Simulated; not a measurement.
Theory: DFT PBE, scalar-relativistic, plane waves, PAW. All cells share a 420 eV cutoff and Γ-centred k meshes spaced at most about 0.3 Å⁻¹ (about 0.25 or finer for metals, 2π included). No spin polarisation.

All energies are static (0 K, no zero-point motion).

Two relaxed structures of Zr3F2:

1.

```
CELL_PARAMETERS angstrom
-2.40022 2.40022 3.86381
2.40022 -2.40022 3.86381
2.40022 2.40022 -3.86381
ATOMIC_POSITIONS crystal
Zr 0.75000 0.25000 0.50000
Zr 0.25000 0.75000 0.50000
Zr 0.50000 0.50000 0.00000
F 0.21229 0.21229 0.00000
F 0.78771 0.78771 0.00000
```

2.

```
CELL_PARAMETERS angstrom
3.27981 1.89360 4.81148
-3.27981 1.89360 4.81148
0.00000 -3.78720 4.81148
ATOMIC_POSITIONS crystal
Zr 0.16661 0.33339 0.75000
Zr 0.75000 0.16661 0.33339
Zr 0.33339 0.75000 0.16661
Zr 0.83339 0.66661 0.25000
Zr 0.25000 0.83339 0.66661
Zr 0.66661 0.25000 0.83339
F 0.84594 0.84594 0.84594
F 0.65406 0.65406 0.65406
F 0.15406 0.15406 0.15406
F 0.34594 0.34594 0.34594
```

Question: Which form is favoured at zero pressure, and by what margin per atom?

Answer: Cell 2 is lower, by 0.37 eV/atom. Cell 1 has space group I4/mmm (No. 139), 17.8 Å³/atom and no gap on its mesh; cell 2 has space group R-3c (No. 167), 17.9 Å³/atom and no gap. Counting F atoms around Zr (those within 1.25 times the shortest such distance or 1.15 times the sum of covalent radii; a slash parts the counts of unlike sites), cell 1 has Zr 2/4 and cell 2 has Zr 2. In cell 1, Zr on a site of symmetry -4m2 is surrounded by 4 F at 2.42 Å and 4 Zr at 3.08 Å; Zr on a site of symmetry 4/mmm is surrounded by 2 F at 2.22 Å and 8 Zr at 3.08 Å; F has 1 Zr at 2.22 Å and 4 Zr at 2.42 Å. In cell 2, Zr has 2 F at 2.22 Å, 2 F at 3.06 Å and 4 Zr at 3.11 Å; F is surrounded by 3 Zr at 2.22 Å. Both come from invented guesses.

Cells relaxed within their symmetry can be saddle points.
